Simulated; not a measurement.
Single point with PBE, with U_eff = 5.9 eV on V d (all-electron-ortho-atomic projectors), collinear spin. Cutoff 420 eV, PAW datasets, 4×4×4 Γ-centred k mesh, fermi-dirac filling (width 0.1 eV).

Computed maps in the lattice plane spanned by b (left to right, 6.22 Å, 19 points from zero) and c (bottom to top, 6.22 Å, 19 points from zero), 60° apart, at height 0.000 along a. The fields are smooth PAW ones with compensation charges, not the true ones near nuclei.

Valence density. Digits on a logarithmic scale: 0 up to 0.03 e/Å³, each further digit a factor of 1.6, 9 from 1.3 e/Å³ up:
```
9997444442224444479
9997433344444433347
6776432345666543234
5777543335677653334
6788764345678765434
5789875445678876544
5688886544678887644
3577877532467777642
2356666532246666642
2235555532224555542
3334433443334443444
5555433345555433334
5676533335676543234
6787653335678764334
5788865445688875444
6789876545678987677
9778887533578887799
9977776532356777799
9996565532235565699
```

Problem. The cell is Al₇VN₈. Which atoms lie within 0.2 Å of this plane, and where (fractions of b and c)?

Solution. V at (0.00, 0.00), Al at (0.00, 0.50), Al at (0.50, 0.00), Al at (0.50, 0.50). The whole cell:
```
CELL_PARAMETERS angstrom
0.00000 4.39579 4.39579
4.39579 0.00000 4.39579
4.39579 4.39579 0.00000
ATOMIC_POSITIONS crystal
V 0.00000 0.00000 0.00000
Al 0.00000 0.00000 0.50000
Al 0.00000 0.50000 0.00000
Al 0.00000 0.50000 0.50000
Al 0.50000 0.00000 0.00000
Al 0.50000 0.00000 0.50000
Al 0.50000 0.50000 0.00000
Al 0.50000 0.50000 0.50000
N 0.12500 0.12500 0.12500
N 0.12500 0.12500 0.62500
N 0.12500 0.62500 0.12500
N 0.12500 0.62500 0.62500
N 0.62500 0.12500 0.12500
N 0.62500 0.12500 0.62500
N 0.62500 0.62500 0.12500
N 0.62500 0.62500 0.62500
```

Magnetic state (reached from a saved solution, and it need not be the lowest): V1 up.

Origin: a cell with a point defect, so it need not be a known compound. Caveats: atoms or cell far from equilibrium.

Time and hardware: the run behind this (16 atoms in its input) needed 2 min of wall time on 2 threads (processor not recorded). The program was a development build.
